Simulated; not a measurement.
# Two self-consistent states of CoF2, rutile type, part 2 of 2

Aim: solve CoF2, rutile type (a borrowed structure type, volume estimated) from each of its saved states, at one geometry and mesh, and see which is lowest and how they differ.

DFT, PBE, with U_eff = 6.09 eV on Co d, plane waves, PAW. Earlier steps stand in the parts before.

## (4) State B: the run

input.yaml reads:

```yaml
crystal:
  lattice:
    - [4.77327556, 0.0, 0.0]
    - [0.0, 4.77327556, 0.0]
    - [0.0, 0.0, 3.13772069]
  atoms:
    - { symbol: Co, position: [0.0, 0.0, 0.0], spin: 3.0 }
    - { symbol: Co, position: [0.5, 0.5, 0.5], spin: 3.0 }
    - { symbol: F, position: [0.304, 0.304, 0.0] }
    - { symbol: F, position: [0.696, 0.696, 0.0] }
    - { symbol: F, position: [0.804, 0.196, 0.5] }
    - { symbol: F, position: [0.196, 0.804, 0.5] }
kpoints:
  mp_grid: { grid: [5, 5, 8], shift: [0, 0, 0] }
magnetization:
  spin_polarized: true
scf:
  occupations: { method: fermi_dirac }
  lower_state_search: "off"
  max_iter: 200
hamiltonian:
  pseudopotentials: { kind: paw }
  xc: pbe
  hubbard:
    projectors: all-electron-ortho-atomic
    sites: [{ species: Co, l: d, u_eff: 6.09 }]
basis:
  ecutwfc: 420
  fft_grid_basis: typed
output:
  forces: true
  stress: true
  eigenvalues: true
  bader: true
  populations: true
  elf: true
  write_potential: true
  volumetric_format: npy
  dos:
    e_range: [-12, 8]
    de: 0.05
    projected: { site_lists: { Co: [Co], F: [F] } }
checkpoint:
  read: saved_state
```

Log:

```text
Warning: checkpoint.read: basis.xc_grid differs: saved 1, current 2 (points along each axis for each point of the dense box; where the key is left out runs that use forces, runs that use the stress, dielectric runs by a finite field, finite-displacement phonons, runs of phonons.displacement_patterns under a GGA or a meta-GGA, phonons by method: dfpt, dielectric runs by the response, runs on support functions, runs on PAW files under a meta-GGA or a hybrid on one, runs at kind: all_electron or under a hybrid on a GGA, runs under a text's formulas of a gradient, and runs on PAW files that evaluate rPW86 or Becke's exchange or LYP's correlation can take a finer level, which can go by the root key accuracy; a number is taken as typed: the saved number, typed, holds this deck to the state's level, where the deck is accepted there); the SCF iterates at this deck's level from the saved density; a trajectory continued from that state goes on on another energy surface; basis.xc_grid: 1, typed and accepted, keeps it on the saved one
Warning: RAYON_NUM_THREADS=1 ignored (pool sized by the plan → 1); use --threads N
Co: projections on atomic orbitals take those of the free atom [Ne] 3s2 3p6 3d7 4s2, of charge +0.00 (hamiltonian.pseudopotentials.projection_atoms); the dataset's partial waves leave at most 1.4e-6 of an orbital's norm unspanned inside its sphere
F: projections on atomic orbitals take those of the free atom [He] 2s2 2p5, of charge +0.00 (hamiltonian.pseudopotentials.projection_atoms); the dataset's partial waves leave at most 1.6e-8 of an orbital's norm unspanned inside its sphere
Engine: dft, x86_64-unknown-linux-gnu
Pseudopotentials: kind: paw
Pseudopotential: Co, paw, valence charge 17, recommended cutoff 420 eV (normal), Co.paw
Pseudopotential: F, paw, valence charge 7, recommended cutoff 420 eV (normal), F.paw
Functional definition: PBE
  parameter kappa = 0.804
  parameter beta = 0.06672455060314922
  exchange = pbe_x(kappa = kappa, mu = beta*pi^2/3)
  correlation = pbe_c(beta = beta)
Crystal: 6 atoms, lattice volume = 71.490 Å³
Basis set: ecut = 420 eV, 1427 PW (Γ), exchange–correlation on 64×64×48 points (8 copies of the dense FFT grid, shifted against one another)
Bands: 41, of which v1, the nominal top of the filled ones, is band 31 counted from 1 (30 counted from 0)
Symmetry: 16 space group operations
Space group: P42/mnm (ITA 136), of the structure as read, at distance tolerance 4.2e-5 Å
Magnetic group: BNS 136.495 (UNI 1155), of the structure as read, at distance tolerance 4.2e-5 Å
k-points: 30 of 200
Non-local potential: Co, projectors of the file, l = 0: 3, l = 1: 2, l = 2: 3, l = 3: 1
Non-local potential: F, projectors of the file, l = 0: 2, l = 1: 2, l = 2: 1
PAW form: soft (Blöchl's): semilocal exchange-correlation on the pseudo side does not see the compensation charge
PAW one-centre angular grid: Co, 590 points (default); XC on 64 Gauss nodes
PAW one-centre angular grid: F, 110 points (default); XC on 64 Gauss nodes
Initial density: read from a saved state, or passed on in memory by an earlier SCF of this step, an earlier step, the calling program or the single point that the run made first
Starting moments: Σ|m| = 6 μB on 2 of 6 sites; this step starts from the density that it was given
Initial wavefunctions: pseudopotential atomic-orbital guess
Functional: x = pbe(κ = 0.804, μ = 0.2195149727645171), c = pbe(β = 0.06672455060314922)
iter 1 solved again at ethr=6.32e-5 eV; its pass at ethr=3.10e-3 eV (dr2=3.92e-2 eV) is discarded
SCF iter   1: F=—  HF=-13482.704495 eV  |F-HF|=—  |Δ(HF+E_count)|=         —  Δρ=2.95e-2 (↑6.05e-3 ↓2.95e-2)  dr2=3.95e-2  dr2_m=1.45e-1  M=6.000 μB ∫|m|=6.069 μB  β_m=1.00  ethr=6.32e-5  ⟨swp⟩=2.2  Hψ=12400  notcnv=0
preconditioner: auto → Resta (q_TF=auto, 2.664 Å⁻¹)  ε∞=4.4  [insulator: Δε(μ)=4.450 eV  Ē_g=16.131 eV  σ=0.100 eV  W_gap=1.00  n_scr=22 (ndim 8)  ℏωp=29.8 eV  f_vac=0.165  D(μ)=0.00/eV (n_scr^D=0)  ε∞_Penn≈4.4]
spin=Collinear: Resta preconditioning applied to the charge; magnetization (m = ρ↑ − ρ↓) channel mixes plain (no charge-response kernel on spin).
SCF iter   2: F=—  HF=-13483.238111 eV  |F-HF|=—  |Δ(HF+E_count)|=   5.34e-1  Δρ=1.15e-2 (↑1.15e-2 ↓1.03e-2)  dr2=1.96e-2  dr2_m=1.46e-3  M=6.000 μB ∫|m|=6.025 μB  β_m=1.00  ethr=6.32e-5  ⟨swp⟩=2.6  Hψ=4875  notcnv=0
SCF iter   3: F=—  HF=-13483.520150 eV  |F-HF|=—  |Δ(HF+E_count)|=   2.82e-1  Δρ=1.36e-3 (↑1.36e-3 ↓1.18e-3)  dr2=3.70e-4  dr2_m=2.71e-5  M=6.000 μB ∫|m|=6.024 μB  β_m=1.00  ethr=3.16e-5  ⟨swp⟩=2.1  Hψ=4451  notcnv=0  defer=3
SCF iter   4: F=—  HF=-13483.528859 eV  |F-HF|=—  |Δ(HF+E_count)|=   8.71e-3  Δρ=3.04e-4 (↑3.04e-4 ↓2.53e-4)  dr2=5.68e-5  dr2_m=1.82e-6  M=6.000 μB ∫|m|=6.024 μB  β_m=1.00  ethr=5.97e-7  ⟨swp⟩=2.0  Hψ=4412  notcnv=0  defer=5
SCF iter   5: F=—  HF=-13483.529088 eV  |F-HF|=—  |Δ(HF+E_count)|=   2.30e-4  Δρ=1.07e-4 (↑9.78e-5 ↓1.07e-4)  dr2=1.63e-5  dr2_m=2.64e-7  M=6.000 μB ∫|m|=6.024 μB  β_m=0.30  ethr=9.16e-8  ⟨swp⟩=2.0  Hψ=3721  notcnv=0  defer=5
Mixer restart at iter 5: flushing history
spin-set hold released at iteration 5 (site moments contracting): the magnetisation degrees of freedom join the quasi-Newton model from the next iteration; the mixer history was flushed
SCF iter   6: F=—  HF=-13483.529107 eV  |F-HF|=—  |Δ(HF+E_count)|=   1.82e-5  Δρ=7.11e-5 (↑6.86e-5 ↓7.11e-5)  dr2=7.42e-6  dr2_m=1.78e-7  M=6.000 μB ∫|m|=6.024 μB  β_m=0.60  ethr=2.62e-8  ⟨swp⟩=1.0  Hψ=2454  notcnv=0  defer=5
SCF iter   7: F=—  HF=-13483.529132 eV  |F-HF|=—  |Δ(HF+E_count)|=   2.55e-5  Δρ=3.45e-5 (↑2.02e-5 ↓3.45e-5)  dr2=1.42e-6  dr2_m=1.39e-7  M=6.000 μB ∫|m|=6.024 μB  β_m=0.73  ethr=1.20e-8  ⟨swp⟩=2.0  Hψ=3489  notcnv=0  defer=5
SCF iter   8: F=—  HF=-13483.529135 eV  |F-HF|=—  |Δ(HF+E_count)|=   3.26e-6  Δρ=2.19e-5 (↑1.19e-5 ↓2.19e-5)  dr2=2.91e-7  dr2_m=6.30e-8  M=6.000 μB ∫|m|=6.024 μB  β_m=0.87  ethr=2.29e-9  ⟨swp⟩=2.3  Hψ=3948  notcnv=0  defer=5
SCF iter   9: F=—  HF=-13483.529136 eV  |F-HF|=—  |Δ(HF+E_count)|=   5.86e-7  Δρ=1.49e-5 (↑1.15e-5 ↓1.49e-5)  dr2=1.30e-7  dr2_m=2.55e-8  M=6.000 μB ∫|m|=6.024 μB  β_m=0.87  ethr=1.61e-10  ⟨swp⟩=9.0  Hψ=15570  notcnv=0
SCF iter  10: F=-13483.529136 eV  HF=-13483.529136 eV  |F-HF|=3.98e-8  |Δ(HF+E_count)|=   1.43e-7  Δρ=5.85e-6 (↑3.10e-6 ↓5.85e-6)  dr2=2.63e-8  dr2_m=5.27e-9  M=6.000 μB ∫|m|=6.024 μB  ethr=1.61e-10  ⟨swp⟩=8.1  Hψ=14936  notcnv=0
SCF 1 converged in 10 iterations: F = -13483.529136 eV  dr2 = 2.63e-8
SCF converged after 10 iterations
Magnetization: 6.0000 μB (34.0000 up, 28.0000 down)
Absolute magnetization: 6.0191 μB (∫|ρ↑−ρ↓|, with the PAW one-centre terms)
Spin contamination: 0.0046 ħ² per cell (⟨S²⟩ above its minimum at these occupations)
Per-site moments (μB) at R_I (Å): [(2.6587575274342825, 0.8465040516505622), (2.6587575274342816, 0.8465040516505622), (0.06569879995902261, 0.8465040516505622), (0.06569879995902256, 0.8465040516505622), (0.06569879995902245, 0.8465040516505622), (0.06569879995902236, 0.8465040516505622)]
Free energy (F): -13483.529136 eV
Harris-Foulkes:  -13483.529136 eV  (|F-HF|=3.98e-8)
Internal energy: -13483.529136 eV  (E = F + TS)
E sigma→0 (E₀):  -13483.529136 eV
Fermi energy:    7.256803 eV
--- Per-component energies (eV) ---
  E_band       = -1031.354092
  E_kinetic    = 1703.259739
  E_local      = -10038.465295  (includes V_loc(G=0)·N_el)
  E_nonlocal   = 1230.243341
  E_hartree    = 4084.324868
  E_xc         = -625.920479
  E_vxc        = -804.161915  (∫ρ·V_xc dr)
  E_hubbard    = 1.050022  (on-site DFT+U / exact-exchange correction)
  E_vhub       = -41.510520  (the Hubbard potential's part of the band-sum identity)
  E_paw        = -3840.608717  (= ΣΔE_a)
  E_vpaw       = -1249.384409  (= ΣTr[D̂ρ^β])
  E_aug_tail   = 0.008451  (compensation charges beyond the density's cutoff)
  E_ewald      = -5997.421065
  E_smearing   = -0.000000  (= −TS)
  E_closure    = 0.000000  (closes the sum)
  Σ components = -13483.529136   (vs F -13483.529136, Δ=0.00e0)
--- Forces (eV/Å), atoms counted from 1 ---
  atom   1  Co     0.00000000    -0.00000000     0.00000000
  atom   2  Co     0.00000000     0.00000000     0.00000000
  atom   3  F     -0.05286209    -0.05286209     0.00000000
  atom   4  F      0.05286209     0.05286209     0.00000000
  atom   5  F     -0.05286209     0.05286209     0.00000000
  atom   6  F      0.05286209    -0.05286209     0.00000000
  max |Σ_I F_I| component: 2.08e-17 eV/Å
--- Stress (GPa, compression-positive) ---
        4.158296       0.000000       0.000000
        0.000000       4.158296       0.000000
        0.000000       0.000000       7.668750
  P = ⅓ Tr σ = 5.3284 GPa (53.284 kbar)
--- Band table (eV; the first three rows and the last of 60) ---
  k-point 0 ↑: bands = ["-90.1246", "-90.1244", "-53.7252", "-53.7252", "-53.5001", "-53.5001", "-52.9597", "-52.9590", "-16.9375", "-16.3628", "-16.2393", "-16.2393", "-1.6723", "-1.2943", "-0.8750", "-0.7759", "-0.7759", "0.3496", "0.9487", "1.5035", "1.5721", "1.5721", "1.6807", "1.6807", "1.7807", "2.3241", "2.8100", "3.0436", "3.2416", "3.2416", "3.6102", "4.6215", "4.6215", "4.9090", "9.2859", "14.9372", "14.9372", "15.7612", "18.0865", "19.1712", "20.1188"]
  k-point 1 ↑: bands = ["-90.1243", "-90.1242", "-53.7251", "-53.7251", "-53.4998", "-53.4998", "-52.9615", "-52.9608", "-16.8882", "-16.3554", "-16.2500", "-16.2500", "-1.5971", "-1.1619", "-0.7923", "-0.7400", "-0.7400", "0.3501", "0.8067", "1.3864", "1.4214", "1.4490", "1.4490", "1.7529", "1.7529", "2.6474", "2.7198", "3.0260", "3.3300", "3.3300", "3.5406", "4.4102", "4.4102", "4.7660", "9.7806", "15.3570", "15.3570", "15.8519", "18.1600", "19.2363", "19.6495"]
  k-point 2 ↑: bands = ["-90.1242", "-90.1241", "-53.7248", "-53.7248", "-53.4993", "-53.4993", "-52.9660", "-52.9654", "-16.7578", "-16.3470", "-16.2750", "-16.2750", "-1.4030", "-0.8652", "-0.6073", "-0.6073", "-0.5652", "0.3324", "0.3963", "1.0131", "1.1071", "1.1071", "1.2505", "1.9345", "1.9345", "2.4354", "2.9854", "3.1223", "3.3599", "3.5010", "3.5010", "3.9802", "3.9802", "4.3532", "11.0069", "15.9638", "16.4077", "16.4077", "18.3965", "18.5425", "19.0679"]
  k-point 29 ↓: bands = ["-86.7154", "-86.7154", "-50.1722", "-50.1722", "-50.1184", "-50.1184", "-49.8976", "-49.8976", "-16.2513", "-16.2434", "-16.0769", "-16.0676", "-0.0198", "0.1122", "0.4020", "0.4702", "1.4370", "1.4820", "1.9688", "2.1089", "2.8463", "2.8595", "3.0960", "3.1810", "4.0829", "4.1623", "4.2351", "4.2956", "10.2115", "10.2130", "10.7953", "10.9462", "11.0606", "11.2457", "15.3777", "15.6650", "16.3070", "16.9323", "17.6126", "17.9632", "18.3949"]
Occupation matrices written to <dir>
--- Löwdin populations: 6 sites ---
  site symbol       q [e]    m [muB]
     0     Co     15.5716     2.8221
     1     Co     15.5716     2.8221
     2      F      7.6616     0.0840
     3      F      7.6616     0.0840
     4      F      7.6616     0.0840
     5      F      7.6616     0.0840
  spilling = 0.003392 (of n_electrons = 62.000000)
--- Bader charges: 6 sites ---
  site symbol  charge [e]  shift [e]    m [muB]
     0     Co      1.5376     0.0009     2.8186
     1     Co      1.5376     0.0009     2.8186
     2      F     -0.7688     0.0004     0.0907
     3      F     -0.7688     0.0004     0.0907
     4      F     -0.7688     0.0004     0.0907
     5      F     -0.7688     0.0004     0.0907
  estimated error of the sums over rays = 2.1e-4 e
```

Run time: 67 s. Hardware: 1 thread of an x86-64 CPU, shared host; peak memory 0.51 GiB.

## (5) State B: levels and charges

States per cell by energy window, from dos.tsv and pdos.tsv (tetrahedra; eV from the Fermi level):

```
from    to  total    up  down  Co d   F p
-9.0  -8.0   2.17  2.17  0.00  1.28  0.83
-8.0  -7.0   5.38  4.34  1.03  2.93  2.23
-7.0  -6.0   5.18  2.91  2.27  2.06  2.92
-6.0  -5.0   8.07  3.42  4.65  2.36  5.53
-5.0  -4.0   7.31  3.76  3.55  1.56  5.64
-4.0  -3.0   7.39  3.66  3.73  3.05  4.25
-3.0  -2.0   2.50  1.73  0.77  0.99  1.48
-2.0  -1.0   0.00  0.00  0.00  0.00  0.00
-1.0   0.0   0.00  0.00  0.00  0.00  0.00
 0.0   1.0   0.00  0.00  0.00  0.00  0.00
 1.0   2.0   0.00  0.00  0.00  0.00  0.00
 2.0   3.0   0.52  0.04  0.48  0.47  0.01
 3.0   4.0   4.39  0.14  4.25  3.85  0.18
 4.0   5.0   1.82  0.27  1.55  1.23  0.19
 5.0   6.0   0.68  0.39  0.29  0.03  0.09
```

On the mesh the valence top lies at -2.35 eV and the conduction bottom at 2.03 eV on this scale.

Gathered by element (positive charge: electrons given up): Löwdin charges also hold the electrons that the projection spills.

```
element  atoms  Bader charge (e)  Bader volume (Å³)  Löwdin charge (e)  Bader moment, size (μB)
     Co      2             +1.54                9.4              +1.43                     2.82
      F      4             -0.77               13.2              -0.66                     0.09
```

Löwdin charges rest on a small set of atomic orbitals that misses 0.3 % of the electrons, so they need not add up to the cell's charge and can differ from Bader's even in sign.

Eigenvalues of the corrected shells' occupation matrices:

```
atom  shell  spin               eigenvalues
 Co1      d    up  1.00 1.00 1.00 1.00 1.00
 Co1      d  down  0.02 0.07 0.08 1.00 1.00
 Co2      d    up  1.00 1.00 1.00 1.00 1.00
 Co2      d  down  0.02 0.07 0.08 1.00 1.00
```

The main site moments: Co1 up, Co2 up.

## (6) Results

What follows sums up all 2 parts.

```
state  free energy (meV/atom)  largest site moment (μB)  size of the net moment (μB/cell)  gap (eV)  pressure (GPa)  largest force (eV/Å)  SCF cycles
    A                     0.0                      2.65                              0.00      4.71             5.1                  0.08          10
    B                     4.2                      2.66                              6.00      4.38             5.3                  0.07          10
```

**Reading.** State A wins by 4.2 meV per atom over B. Gaps that take in a band path and gaps read on the mesh alone aren't sampled alike. Every run converged, so convergence alone does not show that a state is the lowest.

Limits of this run: gaps of Fe, Co and Ni magnets can come out low on these datasets.
